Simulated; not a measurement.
**Th3Si2 (U3Si2-type structure)**

Level of theory: DFT, PBE, scalar-relativistic, no spin polarisation; plane waves to 420 eV with PAW datasets, Γ-centred 4×4×6 mesh, 0.05 eV Gaussian smearing; PAW files: the program's generated set soft_2.

Space group P4/mbm (No. 127). a = 7.851 Å, b = 7.851 Å, c = 4.151 Å, α = 90.00°, β = 90.00°, γ = 90.00°
```csv
atom,site,symmetry,x,y,z
Th,2a,4/m..,0.0000,0.0000,0.0000
Th,4h,m.2m,0.1809,0.6809,0.5000
Si,4g,m.2m,0.3871,0.8871,0.0000
```

The Crystallography Open Database holds a cell of this formula and space group, from which this one stands far in volume, proportions or bonds. The database's entry of this formula in the relaxed cell's space group, P4/mbm, has axes of 7.835 × 7.835 × 4.154 Å and 25.50 Å³/atom (1956), the relaxed one 7.851 × 7.851 × 4.151 Å and 25.58.

Task: Which orbitals carry the states at the Fermi level, and how many states are there?

Result: Within 0.1 eV of it: Th 6d 67 %, Th 5f 20 % (shares among the projected shells). The density of states at the Fermi level is about 8.4 states/eV per cell, averaged over 0.3 eV.

Density of states (tetrahedra, averaged over 0.3 eV; states/eV per cell of 10 atoms; energy in eV from the Fermi level; projections on Löwdin-orthogonalised atomic orbitals, summed over sites):

```
    E  total  Th 5f  Th 6d  Si 3p  Th 7s  Si 3s
-6.70    0.0    0.0    0.0    0.0    0.0    0.0
-6.40    3.3    0.1    0.9    0.3    0.3    1.6
-6.10    8.7    0.3    2.2    0.7    0.5    4.6
-5.80    1.3    0.1    0.3    0.1    0.0    0.8
-5.50    0.0    0.0    0.0    0.0    0.0    0.0
-5.20    0.0    0.0    0.0    0.0    0.0    0.0
-4.90    0.0    0.0    0.0    0.0    0.0    0.0
-4.60    0.0    0.0    0.0    0.0    0.0    0.0
-4.30    0.0    0.0    0.0    0.0    0.0    0.0
-4.00    1.6    0.0    0.5    0.7    0.3    0.0
-3.70    4.7    0.1    1.3    2.0    0.9    0.1
-3.40    5.2    0.1    1.5    2.2    1.0    0.1
-3.10    3.7    0.1    1.3    1.5    0.5    0.1
-2.80    7.4    0.3    2.7    3.2    0.7    0.2
-2.50    7.0    0.3    2.9    2.6    0.6    0.2
-2.20    7.4    0.4    3.0    3.1    0.4    0.1
-1.90    9.4    0.6    4.3    3.5    0.6    0.1
-1.60   10.0    0.7    4.6    3.7    0.5    0.1
-1.30   11.4    0.9    5.7    3.8    0.3    0.1
-1.00   11.1    1.1    6.6    2.6    0.4    0.1
-0.70    9.3    1.1    5.7    1.8    0.3    0.1
-0.40   10.4    1.2    7.1    1.3    0.2    0.1
-0.10    9.4    1.7    6.3    0.7    0.2    0.1
 0.20    6.5    1.6    3.8    0.5    0.3    0.0
 0.50    9.3    3.4    4.4    0.7    0.4    0.1
 0.80   10.6    5.0    4.1    0.6    0.3    0.1
 1.10   17.5   10.6    4.6    0.8    0.5    0.2
 1.40   18.6   13.0    3.7    0.6    0.4    0.1
 1.70   22.8   17.7    3.4    0.5    0.4    0.1
 2.00   28.0   23.8    2.6    0.4    0.4    0.1
 2.30   32.9   29.1    2.3    0.5    0.3    0.1
 2.60   45.5   41.2    3.1    0.5    0.1    0.1
 2.90   40.5   37.6    2.2    0.3    0.0    0.0
 3.20   39.6   35.2    3.3    0.5    0.1    0.1
```

Spin–orbit coupling, which matters for such heavy elements, is left out.

Cost: a run of the PBE single point behind this (10 atoms in its input) took 52 s on 4 threads (processor not recorded). The program was a development build.
